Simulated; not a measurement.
Level of theory: DFT PBE, scalar-relativistic, plane waves, PAW. Settings: cutoff 420 eV, Γ-centred meshes spaced at most about 0.3 Å⁻¹ (2π included), Gaussian smearing. No spin polarisation.

These are static total energies at zero pressure.

Compare these two cells of Al₂GaN₃, each relaxed at this level.

A.

```cif
data_structure
_symmetry_space_group_name_H-M 'P3m1'
_symmetry_Int_Tables_number 156
_cell_length_a 3.1476
_cell_length_b 3.1476
_cell_length_c 7.7114
_cell_angle_alpha 90.000
_cell_angle_beta 90.000
_cell_angle_gamma 120.000
_cell_volume 66.17
loop_
_atom_site_label
_atom_site_type_symbol
_atom_site_symmetry_multiplicity
_atom_site_Wyckoff_symbol
_atom_site_fract_x
_atom_site_fract_y
_atom_site_fract_z
_atom_site_occupancy
Al1 Al 1 a 0.00000 0.00000 0.00245 1
Al2 Al 1 c 0.66667 0.33333 0.33043 1
Ga1 Ga 1 b 0.33333 0.66667 0.66707 1
N1 N 1 b 0.33333 0.66667 0.92354 1
N2 N 1 c 0.66667 0.33333 0.57646 1
N3 N 1 a 0.00000 0.00000 0.25004 1
```

B.

```cif
data_structure
_symmetry_space_group_name_H-M 'Cm'
_symmetry_Int_Tables_number 8
_cell_length_a 11.5789
_cell_length_b 3.1583
_cell_length_c 7.4789
_cell_angle_alpha 90.000
_cell_angle_beta 104.844
_cell_angle_gamma 90.000
_cell_volume 264.38
loop_
_atom_site_label
_atom_site_type_symbol
_atom_site_symmetry_multiplicity
_atom_site_Wyckoff_symbol
_atom_site_fract_x
_atom_site_fract_y
_atom_site_fract_z
_atom_site_occupancy
Al1 Al 2 a 0.44421 0.50000 0.38933 1
Al2 Al 2 a 0.38890 0.50000 0.77668 1
Al3 Al 2 a 0.22311 0.00000 0.44443 1
Al4 Al 2 a 0.05390 0.50000 0.11337 1
Ga1 Ga 2 a 0.27716 0.00000 0.05774 1
Ga2 Ga 2 a 0.10955 0.50000 0.72156 1
N1 N 2 a 0.14730 0.00000 0.18525 1
N2 N 2 a 0.48136 0.00000 0.85285 1
N3 N 2 a 0.31843 0.50000 0.51498 1
N4 N 2 a 0.26476 0.50000 0.90124 1
N5 N 2 a 0.09525 0.00000 0.56370 1
N6 N 2 a 0.43143 0.00000 0.24368 1
```

**Question.** Which form is favoured at zero pressure, and by what margin per atom?

**Answer.** B is lower, by 15 meV/atom. A has Al and Ga ordered on zinc blende sites, space group P3m1 (No. 156), 11.0 Å³/atom and a gap of 2.82 eV on its mesh; B has Al and Ga ordered on wurtzite sites, space group Cm (No. 8), 11.0 Å³/atom and a gap of 3.14 eV. Counting N atoms around Al and Ga (those within 1.25 times the shortest such distance or 1.15 times the sum of covalent radii), A and B both have Al 4, Ga 4. Origin: A, invented; B, reached from a Materials Project cell. Shaken at random and relaxed again, A came back. The lowest form computed isn't among them: it has Al and Ga ordered on wurtzite sites, space group Cmc2_1 (No. 36), 11.0 Å³/atom and lies 4 meV/atom below the best shown.

Kohn–Sham gaps at this level usually fall short of measured ones. Cells without such a test can be saddle points. Some candidate types were left out of the draw beforehand, so a known form may be missing.

The preference for B fits the known behaviour of AlN and GaN, which both favour wurtzite over zinc blende. The first shell is tetrahedral in both cells and the volumes nearly match, so the difference must arise further out. Wurtzite stacking brings some more distant cations and anions closer together, which pays off in strongly polar bonds, above all Al–N.

Stacking isn't the only variable, however. A consists of pure Al and pure Ga layers, whereas B alternates all-Al layers with mixed ones, so the 15 meV/atom is not a clean polytype energy. The Cmc2_1 form, also wurtzite-based but 4 meV/atom lower, shows that cation order matters within one stacking type and that B is not the ground state.

The smaller gap of A is in line with the usual narrowing from wurtzite to zinc blende in these nitrides, probably helped by conduction states gathering in its Ga layer. Without energies for AlN and GaN, nothing follows about whether any of these ordered forms resists demixing.
